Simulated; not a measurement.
Energy ranking of CrAuF3 structures

Theory: DFT PBE, scalar-relativistic, plane waves, PAW. Settings: cutoff 420 eV, Γ-centred meshes spaced at most about 0.3 Å⁻¹, and about 0.25 Å⁻¹ or finer for metals (2π included), Gaussian smearing. Spin is collinear.

Energies over the elements count from the elements' standard structures at the same level (F₂ as a molecule), with no fitted energy shifts.

These are static total energies at zero pressure. Only the structures computed here compete, so a lower one can exist. These runs have no spin–orbit coupling, which can matter for Au. In such compounds of Cr a zero gap at this level may well be an artefact, since no Hubbard U is applied. Another magnetic order may lie lower.

Invented guesses were relaxed alike, and ends that match in structure, energy and magnetic state were merged. ΔE counts from the first row. Coordination counts F atoms around Au and Cr (those within 1.25 times the shortest such distance or 1.15 times the sum of covalent radii; the shortest distance is added where it is long for a bond). The ends were matched against large subsets of the Crystallography Open Database and the Materials Project, so a missing match doesn't prove that a structure is unreported.

```csv
#,reached from,type and space group,atoms,Å³/atom,coordination,ΔE (meV/atom),gap on mesh (eV),moments,in databases
1,MgTlF3 type (Pm-3m),"cubic perovskite, Pm-3m (No. 221)",5,13.6,"Cr 6, Au 12 from 2.9 Å",0,0.00,"parallel, 2.9 μB",no match
2,random cell,P6/mmm (No. 191),5,17.1,"Cr 6, Au 12 from 3.4 Å",833,0.00,"parallel, 2.7 μB, with smaller opposite ones on F",no match
3,HoBPd3 type (Pm-3m),"cubic perovskite, Pm-3m (No. 221)",5,17.6,"Cr 12 from 3.1 Å, Au 6",914,0.00,"parallel, 4.5 μB",no match
```

The lowest: Space group Pm-3m (No. 221), cubic, a = 4.077 Å. Around Cr lie 6 F at 2.04 Å; Au is surrounded by 12 F at 2.88 Å (long contacts); F has 2 Cr at 2.04 Å, 4 Au at 2.88 Å and 8 F at 2.88 Å. Its energy over the elements is −1.44 eV/atom. A negative formation energy is needed for stability but isn't enough: competing phases decide. An observed structure of this formula, if there is one, may be missing.

```yaml
crystal:
  lattice:
    - [4.07674, 0.00000, 0.00000]
    - [0.00000, 4.07674, 0.00000]
    - [0.00000, 0.00000, 4.07674]
  atoms:
    - { symbol: Cr, position: [0.00000, 0.00000, 0.00000] }
    - { symbol: Au, position: [0.50000, 0.50000, 0.50000] }
    - { symbol: F, position: [0.50000, 0.00000, 0.00000] }
    - { symbol: F, position: [0.00000, 0.50000, 0.00000] }
    - { symbol: F, position: [0.00000, 0.00000, 0.50000] }
```

The second: Space group P6/mmm (No. 191), hexagonal, a = 4.305 Å, c = 5.330 Å. Cr is surrounded by 6 F at 2.15 Å and 2 Au at 2.66 Å; Au is surrounded by 2 Cr at 2.66 Å; F is surrounded by 2 Cr at 2.15 Å and 4 F at 2.15 Å. Counting F atoms around Au and Cr, the first has Cr 6, Au 12 from 2.9 Å and the second has Cr 6, Au 12 from 3.4 Å. Cells relaxed within their symmetry can be saddle points. Some candidate types were left out of the draw beforehand, so a known form may be missing.
